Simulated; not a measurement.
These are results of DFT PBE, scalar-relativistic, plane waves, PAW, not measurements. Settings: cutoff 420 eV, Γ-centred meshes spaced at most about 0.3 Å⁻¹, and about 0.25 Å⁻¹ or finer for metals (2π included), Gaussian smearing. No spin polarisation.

Each guess is relaxed in cell and atoms at zero pressure, on a coarse mesh first where it starts far from rest and then on a converged one. The steps can't lower the symmetry of the start, but it can rise. Energies are static (0 K, no zero-point motion).

Two unrelaxed guesses for Ge₆S:

A.

```
Ge S
1.0
     0.00000    4.17823    4.17823
     4.17823    0.00000    4.17823
     4.17823    4.17823    0.00000
Ge S
6 1
Direct
  0.50000 0.50000 0.00000
  0.50000 0.00000 0.50000
  0.00000 0.00000 0.50000
  0.00000 0.50000 0.00000
  0.00000 0.50000 0.50000
  0.50000 0.00000 0.00000
  0.00000 0.00000 0.00000
```

B.

```
Ge S
1.0
     5.10621    0.00000    0.00000
     0.00000    5.10621    0.00000
     0.00000    0.00000    5.10621
Ge S
6 1
Direct
  0.19861 0.50000 0.50000
  0.50000 0.80139 0.50000
  0.50000 0.19861 0.50000
  0.80139 0.50000 0.50000
  0.50000 0.50000 0.19861
  0.50000 0.50000 0.80139
  0.00000 0.00000 0.00000
```

Question: Which guess leads to the lower structure, and by how much?

Answer: A ends lower, by 0.41 eV/atom. A: Fm-3m at 20.8 Å³/atom → Fm-3m at 20.5 Å³/atom; B: Pm-3m at 19.0 Å³/atom → Pm-3m at 36.8 Å³/atom. Counting Ge atoms around S (those within 1.25 times the shortest such distance or 1.15 times the sum of covalent radii; the shortest distance is added where it is long for a bond), the end of A has S 12 from 2.9 Å and the end of B has S 24 from 4.7 Å. The end of B holds Ge–Ge bonds in all directions (shortest 2.63 Å); in the end of A the shortest Ge–Ge distance is 2.94 Å, near bonding range too. End of A. Conventional cell: a = 8.315 Å. Ge is surrounded by 2 S at 2.94 Å and 8 Ge at 2.94 Å; around S lie 12 Ge at 2.94 Å. End of B. Conventional cell: a = 6.364 Å. Ge is surrounded by 5 Ge at 2.63–2.64 Å, 1 Ge at 3.72 Å and 4 S at 4.69 Å; around S lie 24 Ge at 4.69 Å (long contacts).

Ends held by symmetry can be saddle points. Even the lowest of the cells shown lies +0.39 eV/atom against the elements. Some structure types and database cells were kept out of the candidates from the start, so a known form may be missing.
